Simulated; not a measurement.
**SnS under strain — Sn-119 Mössbauer parameters**

Cell: a COD entry, relaxed with PBE at fixed cell and then changed (z compressed by 3 %, ions relaxed).

```
Sn S
1.0
     0.00000    2.90000    2.81300
     2.90000    0.00000    2.81300
     2.90000    2.90000    0.00000
Sn S
1 1
Direct
  0.50000 0.50000 0.50000
  0.00000 0.00000 0.00000
```

Atom numbers follow the list; atoms alike are taken as one site, whose name carries the number of the first.

Computed with an electronic-structure code: DFT, PBE, plane waves and PAW, scalar-relativistic, 420 eV cutoff, Γ-centred 13×13×13 k-points, Fermi–Dirac smearing 0.02 eV.

Isomer shifts (against SnO₂) follow from the electron density at the nucleus, δ = α(ρ − ρ₀), with α = 0.099 mm s⁻¹ a₀³ and ρ₀ = 183191.44 a₀⁻³ from a line fitted to 8 measured compounds at this level of theory (rms miss 0.12 mm/s). ΔE_Q = ½eQV_zz(1 + η²/3)^½ with Q = -0.132 b for the 23.9 keV state.

**Question.** What would the Sn-119 spectrum's parameters be?

**Answer.** 

```json
{"site": "Sn", "atoms": "1", "first shell": "6 S at 2.81–2.90 Å", "ρ − ρ₀ (a₀⁻³)": "37.9", "δ (mm/s)": "3.74", "ΔE_Q (mm/s)": "0.36", "η": "0.00"}
```

The shift of Sn is typical of Sn(II).

Without spin–orbit coupling (the program notes it for Sn) the gradients can shift by some per cent, and by up to a factor of two, as the program warns. With a gap of 0.3 eV on this mesh, the gradients can still move by some per cent as the k-mesh gets denser. Shifts outside the range of the fitted compounds (-0.5 to 3.2 mm/s for Sn) are extrapolations.

The run behind this (2 atoms in its input) needed 9 s of wall time on one thread of Intel Xeon Platinum 8488C (Sapphire Rapids), with a peak memory of 0.53 GiB. Launch command: `dft run input.yaml --threads 1 --pin off --max-ram 3072MiB --backend cpu --events-out ev --progress --plain --runs-dir out`. The host was shared, so the time is rough. The program was a development build.
